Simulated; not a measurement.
Method: DFT PBE, scalar-relativistic, plane waves, PAW. Cutoff 420 eV, Γ-centred meshes of about 0.25 Å⁻¹ or finer for metals and 0.3 Å⁻¹ for insulators (2π included), Gaussian smearing. Collinear spin where magnetic atoms keep a moment.

Relaxed structures of PdRhF3, with energies over the first row. Coordination counts F atoms around Pd and Rh (those within 1.25 times the shortest such distance or 1.15 times the sum of covalent radii; a plus sign parts nearer from farther groups; the shortest distance is added where it is long for a bond).

```tsv
#	form	sites	V (Å³/atom)	coordination	ΔE (meV/atom)	moments
1	P6/mmm	Pd 2d; Rh 2c; F 4h, 1b, 1a	14.1	Pd 2, Rh 2	0	ferromagnetic moments up to 1.1 μB
2	P4/mmm	Pd 1b; Rh 1a; F 2g, 1d	15.9	Pd 6, Rh 2	110	ferromagnetic moments up to 1.0 μB
3	cubic perovskite type, Pm-3m	Pd 1a; Rh 1b; F 3c	14.4	Pd 12 from 2.9 Å, Rh 6	170	ferromagnetic moments up to 0.6 μB
```

A further structure, relaxed alike (ferromagnetic moments up to 0.5 μB):

```yaml
crystal:
  lattice:
    - [3.85596, 0.00000, 0.00000]
    - [0.00000, 3.85596, 0.00000]
    - [0.00000, 0.00000, 5.26772]
  atoms:
    - { symbol: Pd, position: [0.00000, 0.00000, 0.50000] }
    - { symbol: Rh, position: [0.00000, 0.00000, 0.00000] }
    - { symbol: F, position: [0.50000, 0.50000, 0.50000] }
    - { symbol: F, position: [0.00000, 0.50000, 0.00000] }
    - { symbol: F, position: [0.50000, 0.00000, 0.00000] }
```

Problem. Place it among the others.

Solution. It falls between rows 2 and 3, 135 meV/atom above row 1, with space group P4/mmm (No. 123) and 15.7 Å³/atom. Counting F atoms around Pd and Rh, this cell has Pd 4+8 from 2.7 Å, Rh 4 and row 1 has Pd 2, Rh 2. Pd is surrounded by 2 Rh at 2.63 Å and 4 F at 2.73 Å; around Rh lie 4 F at 1.93 Å and 2 Pd at 2.63 Å; around F on a site of symmetry 4/mmm lie 4 Pd at 2.73 Å; F on a site of symmetry mmm has 2 Rh at 1.93 Å.

For metals, differences of a few meV/atom aren't resolved. The magnetic state reached may not be the lowest. Cells relaxed within their symmetry can be saddle points. Some candidate types were left out of the draw beforehand, so a known form may be missing.

Run times: 4 of the runs behind this (PBE cell relaxation; inputs of 5 to 10 atoms) needed 48 s to 14 min of wall time each, on one thread of Arm Neoverse V1. Launch command: `dft run input.yaml --threads 1 --pin off --max-ram 2560MiB --backend cpu --events-out ev --progress --plain --runs-dir out`. The hosts were shared, and the program was a development build.
